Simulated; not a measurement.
GeS (rocksalt), relaxed with r2SCAN: it is cubic, Fm-3m (No. 225); conventional cell a = 5.393 Å, 19.61 Å³ an atom. Ge is surrounded by 6 S at 2.70 Å; S is surrounded by 6 Ge at 2.70 Å. The cell was then strained (x, y and z are the cube axes), with the atoms relaxed again; stress is positive in compression. The calculation is spin-unpolarised, and the structure need not be a phase that has been made.

- Uniaxial +0.5 % along z, other directions held: r2SCAN's stress changes by -0.86 GPa along the strain and -0.07 GPa across it.
- Isotropic +0.5 % on every length: the pressure changes by -0.96 GPa.
- Uniaxial strain of +0.86 % along [111], atoms relaxed: the xy stress changes by -0.142 GPa.

Question: Estimate C₁₁, C₁₂ and the bulk modulus from the uniaxial step.

Answer: With compression positive, C₁₁ ≈ −Δσ∥/ε = (+0.86)/(+0.0050) = 172 GPa and C₁₂ ≈ (+0.07)/(+0.0050) = 14 GPa; B = (C₁₁ + 2C₁₂)/3 = 67 GPa. A one-sided step carries third-order terms: it reads low by some per cent.

Question: What bulk modulus does the isotropic step give?

Answer: Δ ln V = 3 ln(1.0050) = +0.0150, so B ≈ −ΔP/Δ ln V = 64 GPa, against 67 GPa from C₁₁ and C₁₂; one-sided steps of finite size carry third-order terms.

Question: Estimate C₄₄.

Answer: A strain ε along [111] has ε_xy = ε/3 = +0.00287, an engineering shear of 2ε/3, so C₄₄ ≈ −Δσ_xy/(2ε/3) = 25 GPa, atoms relaxed.

Time and hardware: 4 timed runs behind this (r2SCAN single point; inputs of 2 atoms) needed 1.9 to 4 s of wall time each, on 2 to 4 threads of Intel Xeon Platinum 8488C (Sapphire Rapids), where recorded. Launch command of the longest: `dft run input.yaml --threads 2 --pin off --max-ram 2211MiB --backend cpu --events-out ev --progress --plain --runs-dir out`. Some hosts were shared with other jobs. The program was a development build.
